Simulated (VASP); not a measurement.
# Al2O3 in VASP: single point with LDA

Aim: the single point of Al2O3 with LDA.

All numbers are computed with VASP 6.6.1; they aren't measurements. Logs are shortened: lines on timing, memory, paths and dates and some standing lists are left out, and cuts for length are marked.

**1. Starting point**

The cell holds a slab with vacuum, 30 atoms: a = 4.759 Å, b = 4.759 Å, c = 23.991 Å, α = 90.00°, β = 90.00°, γ = 120.00°.

**2. Single point, LDA**

Input file INCAR:

```
PREC = Accurate
ENCUT = 450
EDIFF = 1E-6
ISMEAR = -1
SIGMA = 0.05
LREAL = F
LASPH = T
NELM = 100
ALGO = Normal
ISIF = 2
LWAVE = F
LCHARG = F
```

Input file KPOINTS:

```
Automatic mesh
0
Gamma
  3 3 1
```

Input file POSCAR:

```
Al2O3
1.0
    4.7590000000      0.0000000000      0.0000000000
   -2.3795000000      4.1214149000      0.0000000000
    0.0000000000      0.0000000000     23.9910000000
Al O
12 18
Direct
    1.0000000000      0.0000000000      0.3236061000
    1.0000000000      0.0000000000      0.7533102785
    0.6666667000      0.3333333000      0.5108608000
    0.6666667000      0.3333333000      0.4016729000
    0.3333333000      0.6666667000      0.6876656000
    0.3333333000      0.6666667000      0.5797905000
    1.0000000000      0.0000000000      0.4891392000
    1.0000000000      0.0000000000      0.5983271000
    0.6666667000      0.3333333000      0.6763939000
    0.6666667000      0.3333333000      0.2466897215
    0.3333333000      0.6666667000      0.3123344000
    0.3333333000      0.6666667000      0.4202095000
    0.3072129000      0.9844969000      0.2765623000
    0.0155030000      0.3227161000      0.2765623000
    0.6772839000      0.6927871000      0.2765623000
    0.9730490000      0.3348365000      0.4553409000
    0.6651635000      0.6382126000      0.4553409000
    0.3617875000      0.0269509000      0.4553409000
    0.6444201000      0.6674320000      0.6347740000
    0.3325681000      0.9769883000      0.6347740000
    0.0230118000      0.3555798000      0.6347740000
    0.6936174000      0.9984969000      0.5446591000
    0.0015032000      0.6951207000      0.5446591000
    0.3048792000      0.3063824000      0.5446591000
    0.3594538000      0.3488365000      0.7234377000
    0.6511636000      0.0106172000      0.7234377000
    0.9893828000      0.6405463000      0.7234377000
    0.0222466000      0.6659014000      0.3652260000
    0.3340986000      0.3563451000      0.3652260000
    0.6436549000      0.9777535000      0.3652260000
```

Potentials or basis: VASP PAW LDA potentials, release 64 (Al, O).

Launch:

```sh
$ cat potpaw_LDA.64/Al/POTCAR potpaw_LDA.64/O/POTCAR > POTCAR
$ mpirun -np 1 vasp_std > vasp.out
```

OUTCAR:

```text
PREC = Accurate
   ENCUT = 450
   EDIFF = 1E-6
   ISMEAR = -1
   LREAL = F
   LASPH = T
   NELM = 100
   ISIF = 2

 ion  position               nearest neighbor table
   1  0.000  0.000  0.324-  13 1.88  15 1.88  14 1.88  30 1.92  29 1.92  28 1.92  11 2.76  11 2.76
                            11 2.76  10 3.31  10 3.31  10 3.31   4 3.33   4 3.33   4 3.33
   2  0.000  0.000  0.753-  26 1.83  27 1.83  25 1.83   5 3.17   5 3.17   5 3.17   9 3.31   9 3.31
                             9 3.31
   3  0.667  0.333  0.511-  22 1.85  23 1.85  24 1.85  16 1.97  18 1.97  17 1.97   4 2.62   7 2.80
                             7 2.80   7 2.80   6 3.21   6 3.21   6 3.21
   4  0.667  0.333  0.402-  30 1.86  29 1.86  28 1.86  16 1.94  18 1.94  17 1.94   3 2.62  12 2.78
                            12 2.78  12 2.78   1 3.33   1 3.33   1 3.33
   5  0.333  0.667  0.688-  27 1.80  26 1.80  25 1.80  19 1.95  20 1.95  21 1.95   6 2.59   9 2.76
                             9 2.76   9 2.76   2 3.17   2 3.17   2 3.17
   6  0.333  0.667  0.580-  23 1.85  22 1.85  24 1.85  19 1.98  20 1.98  21 1.98   5 2.59   8 2.78
                             8 2.78   8 2.78   3 3.21   3 3.21   3 3.21
   7  0.000  0.000  0.489-  17 1.85  16 1.85  18 1.85  24 1.97  23 1.97  22 1.97   8 2.62   3 2.80
                             3 2.80   3 2.80  12 3.21  12 3.21  12 3.21
   8  0.000  0.000  0.598-  21 1.86  20 1.86  19 1.86  24 1.94  23 1.94  22 1.94   7 2.62   6 2.78
                             6 2.78   6 2.78   9 3.33   9 3.33   9 3.33
   9  0.667  0.333  0.676-  25 1.88  27 1.88  26 1.88  20 1.92  21 1.92  19 1.92   5 2.76   5 2.76
                             5 2.76   2 3.31   2 3.31   2 3.31   8 3.33   8 3.33   8 3.33
  10  0.667  0.333  0.247-  14 1.83  13 1.83  15 1.83  11 3.17  11 3.17  11 3.17   1 3.31   1 3.31
                             1 3.31
  11  0.333  0.667  0.312-  15 1.80  13 1.80  14 1.80  28 1.95  30 1.95  29 1.95  12 2.59   1 2.76
                             1 2.76   1 2.76  10 3.17  10 3.17  10 3.17
  12  0.333  0.667  0.420-  18 1.85  17 1.85  16 1.85  28 1.98  30 1.98  29 1.98  11 2.59   4 2.78
                             4 2.78   4 2.78   7 3.21   7 3.21   7 3.21
  13  0.307  0.984  0.277-  11 1.80  10 1.83   1 1.88
  14  0.016  0.323  0.277-  11 1.80  10 1.83   1 1.88
  15  0.677  0.693  0.277-  11 1.80  10 1.83   1 1.88
  16  0.973  0.335  0.455-   7 1.85  12 1.85   4 1.94   3 1.97
  17  0.665  0.638  0.455-   7 1.85  12 1.85   4 1.94   3 1.97
  18  0.362  0.027  0.455-   7 1.85  12 1.85   4 1.94   3 1.97
  19  0.644  0.667  0.635-   8 1.86   9 1.92   5 1.95   6 1.98
  20  0.333  0.977  0.635-   8 1.86   9 1.92   5 1.95   6 1.98
  21  0.023  0.356  0.635-   8 1.86   9 1.92   5 1.95   6 1.98
  22  0.694  0.998  0.545-   3 1.85   6 1.85   8 1.94   7 1.97
  23  0.002  0.695  0.545-   3 1.85   6 1.85   8 1.94   7 1.97
  24  0.305  0.306  0.545-   3 1.85   6 1.85   8 1.94   7 1.97
  25  0.359  0.349  0.723-   5 1.80   2 1.83   9 1.88
  26  0.651  0.011  0.723-   5 1.80   2 1.83   9 1.88
  27  0.989  0.641  0.723-   5 1.80   2 1.83   9 1.88
  28  0.022  0.666  0.365-   4 1.86   1 1.92  11 1.95  12 1.98
  29  0.334  0.356  0.365-   4 1.86   1 1.92  11 1.95  12 1.98
  30  0.644  0.978  0.365-   4 1.86   1 1.92  11 1.95  12 1.98

  LATTYP: Found a hexagonal cell.
 ALAT       =     4.7590000000
 C/A-ratio  =     5.0411851229

  Lattice vectors:

 A1 = (   4.7590000000,   0.0000000000,   0.0000000000)
 A2 = (  -2.3795000000,   4.1214149000,   0.0000000000)
 A3 = (   0.0000000000,   0.0000000000,  23.9910000000)

Analysis of symmetry for initial positions (statically):
=====================================================================
 Subroutine PRICEL returns:
 Original cell was already a primitive cell.

 Routine SETGRP: Setting up the symmetry group for a
 hexagonal supercell.

 Subroutine GETGRP returns: Found  6 space group operations
 (whereof  3 operations were pure point group operations)
 out of a pool of 24 trial point group operations.

The static configuration has the point symmetry C_3 .
 The point group associated with its full space group is S_6 .

Analysis of symmetry for dynamics (positions and initial velocities):
=====================================================================
 Subroutine PRICEL returns:
 Original cell was already a primitive cell.

 Routine SETGRP: Setting up the symmetry group for a
 hexagonal supercell.

 Subroutine GETGRP returns: Found  6 space group operations
 (whereof  3 operations were pure point group operations)
 out of a pool of 24 trial point group operations.

The dynamic configuration has the point symmetry C_3 .
 The point group associated with its full space group is S_6 .

 Subroutine INISYM returns: Found  6 space group operations
 (whereof  3 operations are pure point group operations),
 and found     1 'primitive' translations

[... 83 lines left out ...]
Automatic generation of k-mesh.
 Grid dimensions read from file:
 generate k-points for:    3    3    1

 Generating k-lattice:

  Cartesian coordinates                     Fractional coordinates (reciprocal lattice)
     0.070042726  0.040439187  0.000000000     0.333333333  0.000000000  0.000000000
     0.000000000  0.080878373  0.000000000     0.000000000  0.333333333  0.000000000
     0.000000000  0.000000000  0.041682298     0.000000000  0.000000000  1.000000000

  Length of vectors
     0.080878373  0.080878373  0.041682298

  Shift w.r.t. Gamma in fractional coordinates (k-lattice)
     0.000000000  0.000000000  0.000000000

 Subroutine IBZKPT returns following result:
 ===========================================

 Found      3 irreducible k-points:

 Following reciprocal coordinates:
            Coordinates               Weight
  0.000000  0.000000  0.000000      1.000000
  0.333333  0.000000  0.000000      6.000000
  0.333333  0.333333  0.000000      2.000000
   k-points           NKPTS =      3   k-points in BZ     NKDIM =      3   number of bands    NBANDS=     88
   number of dos      NEDOS =    301   number of ions     NIONS =     30
   total plane-waves  NPLWV = 217728
   dimension x,y,z NGX =    36 NGY =   36 NGZ =  168
   dimension x,y,z NGXF=    72 NGYF=   72 NGZF=  336
   ions per type =              12  18
   NGX,Y,Z   is equivalent  to a cutoff of  12.58, 12.58, 11.64 a.u.
   NGXF,Y,Z  is equivalent  to a cutoff of  25.15, 25.15, 23.28 a.u.
 SYSTEM =  unknown system
   PREC   = accura    normal or accurate (medium, high low for compatibility)
   ISTART =      0    job   : 0-new  1-cont  2-samecut
   ICHARG =      2    charge: 1-file 2-atom 10-const
   ISPIN  =      1    spin polarized calculation?
   LNONCOLLINEAR =      F non collinear calculations
   LSORBIT =      F    spin-orbit coupling
   LASPH  =      T    aspherical Exc in radial PAW
   ENCUT  =  450.0 eV  33.07 Ry    5.75 a.u.   8.23  8.23 41.50*2*pi/ulx,y,z
   NELM   =    100;   NELMIN=  2; NELMDL= -5     # of ELM steps
   EDIFF  = 0.1E-05   stopping-criterion for ELM
   LREAL  =      F    real-space projection
   EDIFFG = 0.1E-04   stopping-criterion for IOM
   NSW    =      0    number of steps for IOM
   IBRION =     -1    ionic relax: 0-MD 1-quasi-New 2-CG
   NFREE  =      0    steps in history (QN), initial steepest desc. (CG)
   ISIF   =      2    stress and relaxation
   ISYM   =      2    0-nonsym 1-usesym 2-fastsym
   POTIM  = 0.5000    time-step for ionic-motion
   TEBEG  =    0.0;   TEEND  =   0.0 temperature during run
   PSTRESS=    0.0 pullay stress
   NELECT =     144.0000    total number of electrons
   NUPDOWN=      -1.0000    fix difference up-down
   EMIN   =  10.00;   EMAX   =-10.00  energy-range for DOS
   EFERMI =   0.00;   METHOD = LEGACY
   ISMEAR =    -1;   SIGMA  =   0.05  broadening in eV -4-tet -1-fermi 0-gaus
   EFERMI_NEDOS =   21; number of points for ismear=-14 and -15
   IALGO  =     38    algorithm
   IMIX   =      4    mixing-type and parameters
     AMIX     =   0.40;   BMIX     =  1.00
     AMIX_MAG =   1.60;   BMIX_MAG =  1.00
  volume/ion in A,a.u.               =      15.69       105.85
  Fermi-wavevector in a.u.,A,eV,Ry     =   1.103212  2.084768 16.559325  1.217076
  Thomas-Fermi vector in A             =   2.239666
   LORBIT       =      0    0 simple, 1 ext, 2 COOP (PROOUT), +10 PAW based schemes
   GGA     = CA    functional components
   LHFCALC =     F    Hartree Fock is set to
   AEXX    =    0.0000 exact exchange contribution
   IVDW    =     0    specifies the selected vdW correction
   LEPSILON=     F    determine dielectric tensor
   LRPA    =     F    only Hartree local field effects (RPA)
 non-spin polarized calculation
  energy-cutoff  :      450.00
  volume of cell :      470.55
 maximum number of plane-waves:     10230
 NGX is ok and might be reduce to    36
   NGX = 17   NGY = 17   NGZ = 83

 number of electron     144.0000025 magnetization

 Free energy of the ion-electron system (eV)
  ---------------------------------------------------
  ext. energy  EPLUGINS =         0.00000000
  ---------------------------------------------------
  free energy    TOTEN  =      -241.32810438 eV

  energy without entropy =     -241.32805650  energy(sigma->0) =     -241.32808044

 E-fermi :   1.9901     XC(G=0):  -7.4085

 val. band max:        1.4848805573   @ k =   0.0000   0.0000   0.0000
 cond. band min:       2.4252730585   @ k =   0.0000   0.0000   0.0000
 fundamental gap:      0.9403925012
 Fermi energy:         1.9900548160

 k-point     1 :       0.0000    0.0000    0.0000
  band No.  band energies     occupation
      1     -17.5327      2.00000
      2     -17.1949      2.00000
      3     -16.8657      2.00000
      4     -16.2719      2.00000
      5     -15.5342      2.00000
      6     -15.2148      2.00000
[... 250 lines left out ...]
     83       9.0397      0.00000
     84       9.4130      0.00000
 [bands above 84 left out]

------------------------ aborting loop because EDIFF is reached ----------------------------------------

  FORCE on cell =-STRESS in cart. coord.  units (eV):
  Direction    XX          YY          ZZ          XY          YZ          ZX
  --------------------------------------------------------------------------------------
  -------------------------------------------------------------------------------------
  Total       -8.5647701     -8.5647702    -14.4204801     -0.0000002      0.0000000      0.0000000
  in kB      -29.1619058    -29.1619058    -49.0998210     -0.0000006      0.0000000      0.0000000
  external PRESSURE =     -35.8078775 kB  Pullay stress =       0.0000000 kB

 VOLUME and BASIS-vectors are now :
 -----------------------------------------------------------------------------
  energy-cutoff  :      450.00
  volume of cell :      470.55
      direct lattice vectors                 reciprocal lattice vectors
     4.759000000  0.000000000  0.000000000     0.210128178  0.121317560  0.000000000
    -2.379500000  4.121414900  0.000000000     0.000000000  0.242635120  0.000000000
     0.000000000  0.000000000 23.991000000     0.000000000  0.000000000  0.041682298

 POSITION                                       TOTAL-FORCE (eV/Angst)
 -----------------------------------------------------------------------------------
      0.00000      0.00000      7.76363         0.000000     -0.000000      0.777545
      0.00000      0.00000     18.07267         0.000000     -0.000000     -5.687684
      2.37950      1.37380     12.25606         0.000000     -0.000000      0.017291
      2.37950      1.37380      9.63653         0.000000     -0.000000     -0.660684
     -0.00000      2.74761     16.49779         0.000000     -0.000000     -0.824393
     -0.00000      2.74761     13.90975         0.000000     -0.000000      0.113994
[... 22 lines left out ...]
      0.74205      1.46865      8.76214        -0.382541      0.006743     -0.206475
      0.73659      4.02973      8.76214         0.185430     -0.334662     -0.206475
 -----------------------------------------------------------------------------------
    total drift:                                0.001085     -0.000998     -0.001206

  FREE ENERGIE OF THE ION-ELECTRON SYSTEM (eV)
  ---------------------------------------------------
  free  energy   TOTEN  =      -241.3281043784 eV

  energy  without entropy=     -241.3280564951  energy(sigma->0) =     -241.32808044
```

It took 3.5 min on 1 thread of Intel Xeon Platinum 8559C (Emerald Rapids), shared host; peak memory 0.39 GiB.

What came out:

- Free energy: -241.3281 eV
- Largest force: 5.688 eV/Å
- Band gap on the k mesh: 0.94 eV, direct

Forces in eV/Å, atoms in the order of the input:
```
Al   0.000  0.000  0.778
Al   0.000  0.000 -5.688
Al   0.000  0.000  0.017
Al   0.000  0.000 -0.661
Al   0.000  0.000 -0.824
Al   0.000  0.000  0.114
Al   0.000  0.000 -0.017
Al   0.000  0.000  0.661
Al   0.000  0.000 -0.778
Al   0.000  0.000  5.688
Al   0.000  0.000  0.824
Al   0.000  0.000 -0.114
O    1.087  1.671 -1.978
O   -1.990  0.106 -1.978
O    0.903 -1.776 -1.978
O   -0.012  0.000  0.026
O    0.006 -0.010  0.026
O    0.006  0.011  0.026
O   -0.197 -0.328  0.206
O    0.383 -0.007  0.206
O   -0.185  0.335  0.206
O    0.012  0.000 -0.026
O   -0.006  0.010 -0.026
O   -0.006 -0.011 -0.026
O   -1.087 -1.671  1.978
O    1.990 -0.106  1.978
O   -0.903  1.776  1.978
O    0.197  0.328 -0.206
O   -0.383  0.007 -0.206
O    0.185 -0.335 -0.206
```

Caveat: the k mesh is coarse (spacing up to 0.51 Å⁻¹), so the values aren't converged; the cutoff is under 1.25 times the usual one of these potentials, so pressure, stress and relaxed cells hold a basis-set (Pulay) error.
